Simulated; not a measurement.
**Structure search: one Al₆O candidate**

Computed with DFT PBE, scalar-relativistic, plane waves, PAW. Cutoff 420 eV, Gaussian smearing, Γ-centred meshes. Cell and atoms relax first on a coarse mesh, the cell is then made exact in the group found at 0.06 to 0.08 Å, and last on a converged mesh; the steps can't lower the symmetry of their start. No spin polarisation.

A trial structure of Al₆O was built thus: random cell by space group and Wyckoff sites (Immm, No. 71). Its size is a rough estimate.

```cif
data_structure
_symmetry_space_group_name_H-M 'Immm'
_symmetry_Int_Tables_number 71
_cell_length_a 4.7754
_cell_length_b 6.5387
_cell_length_c 7.0413
_cell_angle_alpha 90.000
_cell_angle_beta 90.000
_cell_angle_gamma 90.000
_cell_volume 219.86
loop_
_atom_site_label
_atom_site_type_symbol
_atom_site_symmetry_multiplicity
_atom_site_Wyckoff_symbol
_atom_site_fract_x
_atom_site_fract_y
_atom_site_fract_z
_atom_site_occupancy
Al1 Al 8 l 0.50000 0.17684 0.77681 1
Al2 Al 4 f 0.33784 0.00000 0.50000 1
O1 O 2 b 0.50000 0.00000 0.00000 1
```

The zero of energy is the elements' standard structures at the same level (O₂ as a molecule); no fitted shifts are applied.

**Question.** Describe the relaxed structure.

**Answer.** The symmetry goes from Immm (No. 71) to I4/mmm (No. 139). The volume per atom grows by 11.9 %, from 15.7 to 17.6 Å³. The shortest distance goes from 1.55 Å (Al–Al) to 1.98 Å (Al–O). The end is written in a standard setting, so origin, axes and order of atoms can differ from the start's. Conventional cell: a = 6.727 Å, c = 5.435 Å. Al on a site of symmetry m2m has 1 O at 1.98 Å and 8 Al at 2.77–2.83 Å; Al on a site of symmetry -4m2 is surrounded by 10 Al at 2.72–2.77 Å; around O lie 4 Al at 1.98 Å.

```
CELL_PARAMETERS angstrom
-3.36366 3.36366 2.71773
3.36366 -3.36366 2.71773
3.36366 3.36366 -2.71773
ATOMIC_POSITIONS crystal
Al 0.29196 0.70804 0.00000
Al 0.70804 0.29196 0.00000
Al 0.29196 0.29196 0.58392
Al 0.70804 0.70804 0.41608
Al 0.75000 0.25000 0.50000
Al 0.25000 0.75000 0.50000
O 0.50000 0.50000 0.00000
```

**Question.** How does it come out in energy, and is it a metal?

**Answer.** The energy over the elements is −0.41 eV/atom and the gap on the 8×8×8 mesh of the 7-atom cell is 0 eV (a metal).

The last run used Gaussian smearing of 0.10 eV. A structure relaxed within its symmetry needn't be a true minimum. Another cell of the same search, in P3m1, lies 172 meV/atom lower, so this cell isn't the stable form at this level.

Wall-clock times with 7 atoms in the input, where recorded: PBE single point (2 runs), 4.3 to 4.6 s each; PBE cell relaxation (3 runs), 16 to 29 s each. They ran on one thread of Intel Xeon 6975P-C (Granite Rapids). Launch command: `dft run input.yaml --threads 1 --pin off --max-ram 2560MiB --backend cpu --events-out ev --progress --plain --runs-dir out`. The times give a sense of scale, and aren't a controlled comparison. The hosts were shared, so the times are rough. The program was a development build.
